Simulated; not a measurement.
Elements on the sites of an ideal fcc lattice, at a guessed lattice constant:

```
CELL_PARAMETERS angstrom
-3.55162 -3.55162 0.00000
0.00000 3.55162 3.55162
-3.55162 3.55162 -3.55162
ATOMIC_POSITIONS crystal
Cr 0.83333 0.16667 0.66667
Cr 0.16667 0.33333 0.33333
Cr 0.33333 0.66667 0.66667
Cr 0.66667 0.83333 0.33333
Co 0.33333 0.16667 0.66667
Co 0.50000 0.50000 0.00000
Co 0.00000 0.50000 0.00000
Co 0.83333 0.66667 0.66667
Ni 0.50000 0.00000 0.00000
Ni 0.00000 0.00000 0.00000
Ni 0.66667 0.33333 0.33333
Ni 0.16667 0.83333 0.33333
```

Cell and atoms were relaxed without symmetry on coarser meshes and computed once more. All numbers below come from DFT PBE, scalar-relativistic, plane waves, PAW.

Plane waves to 420 eV, a k mesh through Γ of 7×7×6 on the computed 12-atom cell and Gaussian smearing (0.10 eV); collinear spin from starting moments 1.02 -1.47 -1.35 1.51 1.01 1.45 1.35 0.66 0.24 0.28 0.21 0.16 μB.

The relaxation ran on 3×3×2 (shifted) k points with a smearing of 0.1 eV, from sites shaken by 0.02 Å.

Task: What does the relaxation give?

Result: A volume of 11.11 Å³/atom and no gap on the mesh. It lies 0.09 eV/atom above the elements' standard states (static lattices, no corrections for gases). The atoms leave their sites by 0.07 Å (root mean square) and 0.10 Å at most, and the cell stretches by up to 2.7 % at fixed volume. One magnetic start was tried.

```
CELL_PARAMETERS angstrom
-3.49399 -3.62076 -0.02019
0.00381 3.63714 3.48209
-3.54522 3.65180 -3.50055
ATOMIC_POSITIONS crystal
Cr 0.83480 0.18215 0.67577
Cr 0.16954 0.32925 0.32656
Cr 0.32990 0.67896 0.67927
Cr 0.66422 0.82239 0.33248
Co 0.33087 0.17728 0.65669
Co 0.49968 0.49449 0.98711
Co 0.99936 0.49902 0.00723
Co 0.83138 0.67412 0.66155
Ni 0.50083 0.00092 0.00708
Ni 0.99957 0.99680 0.99375
Ni 0.66952 0.33313 0.33970
Ni 0.16768 0.83267 0.34195
```

The final mesh leaves forces up to 0.07 eV/Å and stresses up to 0.9 GPa: the relaxation ran on a coarser mesh, so the cell's shape, its bonds and its energy belong partly to that mesh.

Cost: 2 runs of about 80 core-minutes in all (earlier runs that led there not counted), on Arm Neoverse V1 (shared hosts).